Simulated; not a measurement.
The calculation used an electronic-structure code, DFT PBE, scalar-relativistic, plane waves, PAW. Settings: cutoff 420 eV, Γ-centred meshes spaced at most about 0.3 Å⁻¹ (2π included), Gaussian smearing. No spin polarisation.

Temperature and zero-point effects are left out.

Two forms of Al2B3P5 were relaxed alike.

1.

```
Al B P
1.0
    -1.71710    1.71710   12.79179
     1.71710   -1.71710   12.79179
     1.71710    1.71710  -12.79179
Al B P
2 3 5
Direct
  0.89648 0.89648 0.00000
  0.10352 0.10352 0.00000
  0.50000 0.50000 0.00000
  0.70685 0.70685 0.00000
  0.29315 0.29315 0.00000
  0.45719 0.95719 0.50000
  0.04281 0.54281 0.50000
  0.66419 0.16419 0.50000
  0.25000 0.75000 0.50000
  0.83581 0.33581 0.50000
```

2.

```
Al B P
1.0
     5.40864   -2.47968    0.00000
     5.40864    2.47968    0.00000
    -5.28791    0.00000    5.58263
Al B P
2 3 5
Direct
  0.10352 0.50213 0.89652
  0.49787 0.89648 0.10348
  0.68801 0.08898 0.68230
  0.91102 0.31199 0.31770
  0.30594 0.69406 0.50000
  0.61945 0.51336 0.75754
  0.97491 0.02509 0.00000
  0.48663 0.38055 0.24246
  0.89370 0.73107 0.43156
  0.26893 0.10630 0.56844
```

Problem. Which is lower in energy, and by how much?

Solution. Cell 2 is lower, by 58 meV/atom. Cell 1 has Al and B ordered on zinc blende sites, space group I-4m2 (No. 119), 15.1 Å³/atom and a gap of 0.62 eV on its mesh; cell 2 has Al and B ordered on zinc blende sites, space group C2 (No. 5), 15.0 Å³/atom and a gap of 1.03 eV. Counting P atoms around Al and B (those within 1.25 times the shortest such distance or 1.15 times the sum of covalent radii, 1.27 where that leaves under three), cell 1 and cell 2 both have Al 4, B 4. Both come from invented guesses. Shaken at random and relaxed again, cell 1 came back.

Kohn–Sham gaps at this level usually fall short of measured ones. Cells without such a test can be saddle points.
